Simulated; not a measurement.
Theory: DFT PBE, scalar-relativistic, plane waves, PAW. Cutoff 420 eV, Γ-centred meshes of about 0.25 Å⁻¹ or finer for metals and 0.3 Å⁻¹ for insulators (2π included), Gaussian smearing. No spin polarisation.

These are static total energies at zero pressure.

Two forms of Ta4Al were relaxed alike.

A.

```
CELL_PARAMETERS angstrom
0.00000 2.29213 11.38974
1.70459 0.00000 11.38974
1.70459 2.29213 0.00000
ATOMIC_POSITIONS crystal
Ta 0.19873 0.19873 0.80127
Ta 0.59733 0.59733 0.40267
Ta 0.80127 0.80127 0.19873
Ta 0.40267 0.40267 0.59733
Al 0.00000 0.00000 0.00000
```

B.

```
CELL_PARAMETERS angstrom
-1.70147 1.70147 7.64543
1.70147 -1.70147 7.64543
1.70147 1.70147 -7.64543
ATOMIC_POSITIONS crystal
Ta 0.19676 0.19676 0.00000
Ta 0.80324 0.80324 0.00000
Ta 0.59561 0.59561 0.00000
Ta 0.40439 0.40439 0.00000
Al 0.00000 0.00000 0.00000
```

**Question.** Which would you expect to be lower, and how large is the difference?

**Answer.** B is lower, by 35 meV/atom. A has Ta and Al ordered on bcc sites, space group Fmmm (No. 69), 17.8 Å³/atom and no gap on its mesh; B has Ta and Al ordered on bcc sites, space group I4/mmm (No. 139), 17.7 Å³/atom and no gap. Counting all near atoms (those within 1.25 times the shortest distance at each site; a plus sign parts nearer from farther groups), A has Ta 8+6, Al 8+6 and B has Ta 14, Al 10+4. In A, around Ta on its first site lie 8 Ta at 2.86–2.89 Å and 6 Ta at 3.25–3.41 Å; Ta on its second site has 2 Al at 2.80 Å, 6 Ta at 2.86–2.87 Å, 2 Al at 3.19 Å and 4 Ta at 3.25–3.41 Å; Al has 4 Ta at 2.80 Å, 4 Al at 2.86 Å, 4 Ta at 3.19 Å and 2 Al at 3.41 Å. In B, around Ta on its first site lie 8 Ta at 2.86–2.91 Å, 1 Al at 3.01 Å, 1 Ta at 3.17 Å and 4 Ta at 3.40 Å; Ta on its second site is surrounded by 4 Al at 2.82 Å, 5 Ta at 2.86–2.92 Å, 1 Ta at 3.17 Å and 4 Ta at 3.40 Å; Al is surrounded by 8 Ta at 2.82 Å, 2 Ta at 3.01 Å and 4 Al at 3.40 Å. Both come from trial cells of a structure search.

These runs have no spin–orbit coupling, which can matter for Ta. With atoms moved at random, A and B came back.

Wall times, where recorded: PBE cell relaxation (2 runs, 5 atoms), 93 s to 4.3 min each on one thread; PBE phonon run, 5.6 min on 3 threads. They ran on Intel Xeon at 2.7 GHz. Launch command of the longest: `dft run input.yaml --threads 3 --pin off --max-ram 7680MiB --backend cpu --events-out ev --progress --plain --runs-dir out`. Each time covers all that its run computed. The hosts were shared, and the program was a development build.
